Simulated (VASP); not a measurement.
# LiF in VASP: relaxation of the atoms with PBE

Aim: the relaxation of the atoms of LiF with PBE.

All numbers are computed with VASP 6.6.1; they aren't measurements. Logs are shortened: lines on timing, memory, paths and dates and some standing lists are left out, and cuts for length are marked.

## 1. The structure

The cell holds a slab with vacuum, 8 atoms: a = 2.867 Å, b = 2.867 Å, c = 11.081 Å, α = 90.00°, β = 90.00°, γ = 90.00°.

The cell was built by a generator and needn't be a form met in nature.

## 2. Relaxation of the atoms, PBE

INCAR reads:

```
SYSTEM = LiF
PREC = Accurate
ENCUT = 520
EDIFF = 1E-7
ISMEAR = 0
SIGMA = 0.03
LREAL = .False.
LASPH = .True.
NELM = 120
ALGO = Normal
ISIF = 2
LWAVE = .False.
LCHARG = .False.
LDIPOL = .True.
IDIPOL = 3
DIPOL = 0.5 0.5 0.500
GGA = PE
IBRION = 2
NSW = 90
EDIFFG = -0.01
KPAR = 2
```

KPOINTS reads:

```
Automatic mesh
0
Gamma
  9 9 1
  0 0 0
```

POSCAR reads:

```
LiF
1.0
    2.8666675000      0.0000000000      0.0000000000
    0.0000000000      2.8666675000      0.0000000000
    0.0000000000      0.0000000000     11.0811200000
Li F
4 4
Direct
    0.0000000000      0.0000000000      0.2256089600
    0.5000000000      0.5000000000      0.4085363200
    0.0000000000      0.0000000000      0.5914636800
    0.5000000000      0.5000000000      0.7743910400
    0.5000000000      0.5000000000      0.2256089600
    0.0000000000      0.0000000000      0.4085363200
    0.5000000000      0.5000000000      0.5914636800
    0.0000000000      0.0000000000      0.7743910400
```

Potentials or basis: VASP PAW PBE potentials, release 64 (Li_sv, F).

On the command line:

```
$ cat potpaw_PBE.64/Li_sv/POTCAR potpaw_PBE.64/F/POTCAR > POTCAR
$ mpirun -np 2 vasp_std > vasp.out
```

OUTCAR:

```text
SYSTEM = LiF
   PREC = Accurate
   ENCUT = 520
   EDIFF = 1E-7
   ISMEAR = 0
   LREAL = .False.
   LASPH = .True.
   NELM = 120
   ISIF = 2
   GGA = PE
   IBRION = 2
   NSW = 90
   EDIFFG = -0.01

 ion  position               nearest neighbor table
   1  0.000  0.000  0.226-   6 2.03   5 2.03   5 2.03   5 2.03   5 2.03
   2  0.500  0.500  0.409-   7 2.03   5 2.03   6 2.03   6 2.03   6 2.03   6 2.03
   3  0.000  0.000  0.591-   6 2.03   8 2.03   7 2.03   7 2.03   7 2.03   7 2.03
   4  0.500  0.500  0.774-   7 2.03   8 2.03   8 2.03   8 2.03   8 2.03
   5  0.500  0.500  0.226-   2 2.03   1 2.03   1 2.03   1 2.03   1 2.03
   6  0.000  0.000  0.409-   3 2.03   1 2.03   2 2.03   2 2.03   2 2.03   2 2.03
   7  0.500  0.500  0.591-   2 2.03   4 2.03   3 2.03   3 2.03   3 2.03   3 2.03
   8  0.000  0.000  0.774-   3 2.03   4 2.03   4 2.03   4 2.03   4 2.03

  LATTYP: Found a simple tetragonal cell.
 ALAT       =     2.8666675000
 C/A-ratio  =     3.8655058531

  Lattice vectors:

 A1 = (   2.8666675000,   0.0000000000,   0.0000000000)
 A2 = (   0.0000000000,   2.8666675000,   0.0000000000)
 A3 = (   0.0000000000,   0.0000000000,  11.0811200000)

Analysis of symmetry for initial positions (statically):
=====================================================================
 Subroutine PRICEL returns:
 Original cell was already a primitive cell.

 Routine SETGRP: Setting up the symmetry group for a
 simple tetragonal supercell.

 Subroutine GETGRP returns: Found 16 space group operations
 (whereof  8 operations were pure point group operations)
 out of a pool of 16 trial point group operations.

The static configuration has the point symmetry C_4v.
 The point group associated with its full space group is D_4h.

Analysis of symmetry for dynamics (positions and initial velocities):
=====================================================================
 Subroutine PRICEL returns:
 Original cell was already a primitive cell.

 Routine SETGRP: Setting up the symmetry group for a
 simple tetragonal supercell.

 Subroutine GETGRP returns: Found 16 space group operations
 (whereof  8 operations were pure point group operations)
 out of a pool of 16 trial point group operations.
[... 137 lines left out ...]
 Gauss-broadening in eV      SIGMA  =   0.03
  energy-cutoff  :      520.00
  volume of cell :       91.06
 maximum number of plane-waves:      2497
 NGX is ok and might be reduce to    24
   NGX = 11   NGY = 11   NGZ = 41

--------------------------------------- Ionic step        1  -------------------------------------------

 number of electron      39.9999969 magnetization

 Free energy of the ion-electron system (eV)
  ---------------------------------------------------
  ext. energy  EPLUGINS =         0.00000000
  ---------------------------------------------------
  free energy    TOTEN  =       -38.24594704 eV

  energy without entropy =      -38.24594704  energy(sigma->0) =      -38.24594704

------------------------ aborting loop because EDIFF is reached ----------------------------------------

  FORCE on cell =-STRESS in cart. coord.  units (eV):
  Direction    XX          YY          ZZ          XY          YZ          ZX
  --------------------------------------------------------------------------------------
  -------------------------------------------------------------------------------------
  Total       -1.3780878     -1.3780878     -0.0766729      0.0000000      0.0000000      0.0000000
  in kB      -24.2465063    -24.2465063     -1.3490062      0.0000000      0.0000000      0.0000000
  external PRESSURE =     -16.6140063 kB  Pullay stress =       0.0000000 kB
[... 197 lines left out ...]
--------------------------------------- Ionic step        6  -------------------------------------------

 number of electron      39.9999996 magnetization

 dipolmoment           0.000000      0.000000      0.000000 electrons x Angstroem

------------------------ aborting loop because EDIFF is reached ----------------------------------------

  FORCE on cell =-STRESS in cart. coord.  units (eV):
  Direction    XX          YY          ZZ          XY          YZ          ZX
  --------------------------------------------------------------------------------------
  -------------------------------------------------------------------------------------
  Total       -1.4009075     -1.4009075     -0.1871731      0.0000000      0.0000000     -0.0000000
  in kB      -24.6480028    -24.6480028     -3.2931812      0.0000000      0.0000000     -0.0000000
  external PRESSURE =     -17.5297289 kB  Pullay stress =       0.0000000 kB
[... 29 lines left out ...]
--------------------------------------- Ionic step        7  -------------------------------------------

 number of electron      39.9999994 magnetization

 dipolmoment           0.000000      0.000000     -0.000000 electrons x Angstroem

 Free energy of the ion-electron system (eV)
  ---------------------------------------------------
  ext. energy  EPLUGINS =         0.00000000
  ---------------------------------------------------
  free energy    TOTEN  =       -38.26695567 eV

  energy without entropy =      -38.26695567  energy(sigma->0) =      -38.26695567

 E-fermi :  -2.5197     XC(G=0):  -7.9817

 val. band max:       -2.8097902135   @ k =   0.4444   0.0000   0.0000
 cond. band min:       3.6558659405   @ k =   0.0000   0.0000   0.0000
 fundamental gap:      6.4656561540
 Fermi energy:        -2.5197203883

 k-point     1 :       0.0000    0.0000    0.0000
  band No.  band energies     occupation
      1     -44.0306      2.00000
      2     -44.0297      2.00000
      3     -43.9268      2.00000
      4     -43.8965      2.00000
      5     -22.8123      2.00000
      6     -22.5189      2.00000
[... 409 lines left out ...]
     24      11.4496      0.00000
     25      11.6047      0.00000

------------------------ aborting loop because EDIFF is reached ----------------------------------------

 vacuum level on the upper side and lower side of the slab       (xc-potential included)        -2.108        -2.108

  FORCE on cell =-STRESS in cart. coord.  units (eV):
  Direction    XX          YY          ZZ          XY          YZ          ZX
  --------------------------------------------------------------------------------------
  -------------------------------------------------------------------------------------
  Total       -1.3989173     -1.3989173     -0.1809733      0.0000000     -0.0000000      0.0000000
  in kB      -24.6129868    -24.6129868     -3.1841008      0.0000000     -0.0000000      0.0000000
  external PRESSURE =     -17.4700248 kB  Pullay stress =       0.0000000 kB
[... 23 lines left out ...]
  FREE ENERGIE OF THE ION-ELECTRON SYSTEM (eV)
  ---------------------------------------------------
  free  energy   TOTEN  =       -38.2669556724 eV

  energy  without entropy=      -38.2669556724  energy(sigma->0) =      -38.26695567

 reached required accuracy - stopping structural energy minimisation

 vacuum level on the upper side and lower side of the slab         2.737         2.737
```

Run time: 100 s. Hardware: 2 MPI ranks of Intel Xeon Platinum 8488C (Sapphire Rapids), shared host; peak memory 0.2 GiB.

What came out:

| Item | Value |
| --- | --- |
| Free energy | -38.2670 eV |
| Energy gained by relaxing | 2.6 meV/atom |
| Ionic steps | 7 |
| Largest force after relaxing | 0.006 eV/Å |
| Band gap on the k mesh | 6.47 eV, indirect (least direct gap 6.57 eV) |

Forces in eV/Å, atoms in the order of the input:
```
Li   0.000  0.000 -0.006
Li   0.000  0.000  0.000
Li   0.000  0.000  0.000
Li   0.000  0.000  0.006
F    0.000  0.000 -0.004
F    0.000  0.000  0.000
F    0.000  0.000  0.000
F    0.000  0.000  0.004
```

Step by step:
```tsv
step	energy change (eV)	largest force (eV/Å)	pressure (GPa)
1	0.0000	0.3179	-1.66
2	-0.0141	0.1692	-1.70
3	-0.0200	0.0736	-1.75
4	-0.0206	0.0455	-1.75
5	-0.0208	0.0276	-1.75
6	-0.0209	0.0186	-1.75
7	-0.0210	0.0060	-1.75
```

Final structure:
```yaml
crystal:
  lattice:
    - [2.86667, 0.00000, 0.00000]
    - [0.00000, 2.86667, 0.00000]
    - [0.00000, 0.00000, 11.08112]
  atoms:
    - { symbol: Li, position: [0.00000, 0.00000, 0.22861] }
    - { symbol: Li, position: [0.50000, 0.50000, 0.40713] }
    - { symbol: Li, position: [0.00000, 0.00000, 0.59287] }
    - { symbol: Li, position: [0.50000, 0.50000, 0.77139] }
    - { symbol: F, position: [0.50000, 0.50000, 0.22252] }
    - { symbol: F, position: [0.00000, 0.00000, 0.40839] }
    - { symbol: F, position: [0.50000, 0.50000, 0.59161] }
    - { symbol: F, position: [0.00000, 0.00000, 0.77748] }
```

Caveat: the cutoff is under 1.25 times the usual one of these potentials, so pressure, stress and relaxed cells hold a basis-set (Pulay) error.
